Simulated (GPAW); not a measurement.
Write an ASE script for GPAW 26.7.0 that does the following.

```yaml
Task: single point
Functional: r2SCAN
Potentials_or_basis: GPAW PAW data sets (gpaw-data 1.2.1)
Cutoff: 800 eV
Basis: pw
k_mesh: 11 × 11 × 11
Occupations: fermi-dirac, width 0.05 eV
Spin: collinear spin, ferromagnetic start
Starting_moments: "[1.0, 0.0] μB"
Maxiter: 150
```

The structure of NiO lies in NiO.xyz:

```xyz
2
Lattice="2.5046153800 0.0000000000 0.0000000000 0.0000000000 2.5046153800 0.0000000000 0.0000000000 0.0000000000 2.5046153800" Properties=species:S:1:pos:R:3 pbc="T T T"
Ni     0.0000000000      0.0000000000      0.0000000000
O      1.2523076900      1.2523076900      1.2523076900
```

Measurements of this composition are mostly on another form, of space group No. 225.

These files were run (other wordings do the same):

run.py

```python
from ase.dft.bandgap import bandgap
from ase.io import read, write
from ase.units import Bohr, GPa
from gpaw import GPAW, PW
from gpaw.elf import elf_from_dft_calculation

atoms = read('NiO.xyz')
atoms.set_initial_magnetic_moments([1.0, 0.0])

calc = GPAW(mode=PW(800),
            xc='MGGA_X_R2SCAN+MGGA_C_R2SCAN',
            kpts={'size': (11, 11, 11), 'gamma': True},
            occupations={'name': 'fermi-dirac', 'width': 0.05},
            nbands=22,
            convergence={'density': 1e-05, 'energy': 1e-05},
            maxiter=150,
            txt='gpaw.txt')
atoms.calc = calc
energy = atoms.get_potential_energy()
forces = atoms.get_forces()
stress = atoms.get_stress()
calc.write('gs.gpw')
write('result.traj', atoms)
print(f'Energy: {energy:.6f} eV')
print('Forces (eV/A):')
print(forces.round(4))
print('Stress (GPa):', (stress / GPa).round(3))
print('Moments:', calc.get_magnetic_moments().round(3))
print('Fermi level:', round(calc.get_fermi_level(), 4), 'eV')
print(f'Gap: {bandgap(calc)[0]:.4f} eV, direct: {bandgap(calc, direct=True)[0]:.4f} eV')

# fields on the real-space grid
write('density.cube', atoms, data=calc.get_pseudo_density() * Bohr**3)
write('potential.cube', atoms, data=calc.get_electrostatic_potential())
write('spin.cube', atoms, data=(calc.get_pseudo_density(spin=0) - calc.get_pseudo_density(spin=1)) * Bohr**3)
write('elf.cube', atoms, data=elf_from_dft_calculation(calc).data)
```

Potentials or basis: GPAW PAW data sets (gpaw-data 1.2.1), pw.

The run is started by

```console
$ OMP_NUM_THREADS=1 python run.py
```

It gave:

| Item | Value |
| --- | --- |
| Pressure | 34.0 GPa |
| Band gap on the k mesh | none (metal or under the smearing width) |
| Net moment | 2.00 μB per cell |
| Site moments | Ni +1.52; O +0.37 μB |

Caveat: the stock nickel data set gives pressures a few GPa off other programs; the pressure on the cell as given is tens of GPa; the PAW data sets were made with another functional, which shifts forces and pressure a little; a cell with one magnetic atom can't hold antiferromagnetic order, which such compounds often take; semilocal functionals often make such compounds metallic where correlation or magnetic order opens a gap, which also shifts bond lengths.

Run time: 4 min on 1 thread of Arm Neoverse V1, on a shared host, peak memory 0.27 GiB.
